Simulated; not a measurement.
# Slab of fcc Au (110), 5 layers

The slab is cut from the fcc crystal, the stable phase, as relaxed on PAW files (17.54 Å³/atom), with 16 Å of vacuum and a dipole correction:

```yaml
crystal:
  lattice:
    - [2.91632, 0.00000, 0.00000]
    - [0.00000, 4.12430, 0.00000]
    - [0.00000, 0.00000, 21.83260]
  atoms:
    - { symbol: Au, position: [0.00000, 0.00000, 0.36642] }
    - { symbol: Au, position: [0.50000, 0.50000, 0.43321] }
    - { symbol: Au, position: [0.00000, 0.00000, 0.50000] }
    - { symbol: Au, position: [0.50000, 0.50000, 0.56679] }
    - { symbol: Au, position: [0.00000, 0.00000, 0.63358] }
```

Computed with an electronic-structure code; functional r²SCAN, scalar-relativistic. Settings: a Γ-centred 12×9×1 k mesh, Fermi–Dirac smearing of 0.1 eV, no spin polarisation. Methods: LAPW: all electrons, basis error target 1 meV/atom; PAW: frozen-core files, cutoff 500 eV.

The bulk energy comes from a cell in the slab's orientation on a 12×9×12 mesh. The surface energy is (E(slab) − N·E(bulk))/2A at zero smearing, the mean of both faces; thin slabs carry quantum-size effects.

Spin–orbit coupling is left out, which matters for the heavy atoms. The PAW files were made under PBE.

Q: As cut, the LAPW slab lies 1.719 eV above 5 atoms of bulk. What surface energy is that?

A: Over two faces of 12.03 Å² it is 71.5 meV/Å², and times 16.02 J/m² per eV/Å² that gives γ = 1.145 J/m².

```
method  γ as cut (J/m²)  γ relaxed (J/m²)  Φ as cut (eV)  Φ relaxed (eV)
  LAPW            1.145             1.089           4.99            4.93
   PAW            1.144             1.088           4.99            4.92
```

Q: How do the spacings between the planes relax?

A: From the bottom face up: d12 -12.0 % of 1.458 Å, d23 +5.7 % of 1.458 Å, d34 +5.7 % of 1.458 Å, d45 -12.0 % of 1.458 Å.

Q: What changes if the vacuum is set to 13 Å?

A: LAPW then gives: no gap, work function 4.93 eV; PAW: no gap, work function 4.92 eV.

Q: What changes if the images along the normal are cut off in place of the dipole correction?

A: LAPW then gives: no gap, work function 4.93 eV; PAW: no gap, work function 4.92 eV.

Q: A 4f core hole is made on one atom of each kind in every 1×1 cell (PAW hole dataset, neutral cell, valence without spin). What does it cost by layer?

A: layer 1 85.26 eV, layer 2 85.62 eV, layer 3 85.64 eV. Shifts between layers mean more than the absolute values, and a whole layer of holes screens otherwise than one hole.

Time and hardware: 11 timed runs behind this (inputs of 2 to 5 atoms) needed 4.2 s to 6.4 min of wall time each (median 1.9 min), on 2 threads of Intel Xeon 6975P-C (Granite Rapids). Launch command: `dft run input.yaml --threads 2 --pin off --max-ram 4096MiB --backend cpu --events-out ev --progress --plain --runs-dir out`. The hosts were shared, and the program was a development build.
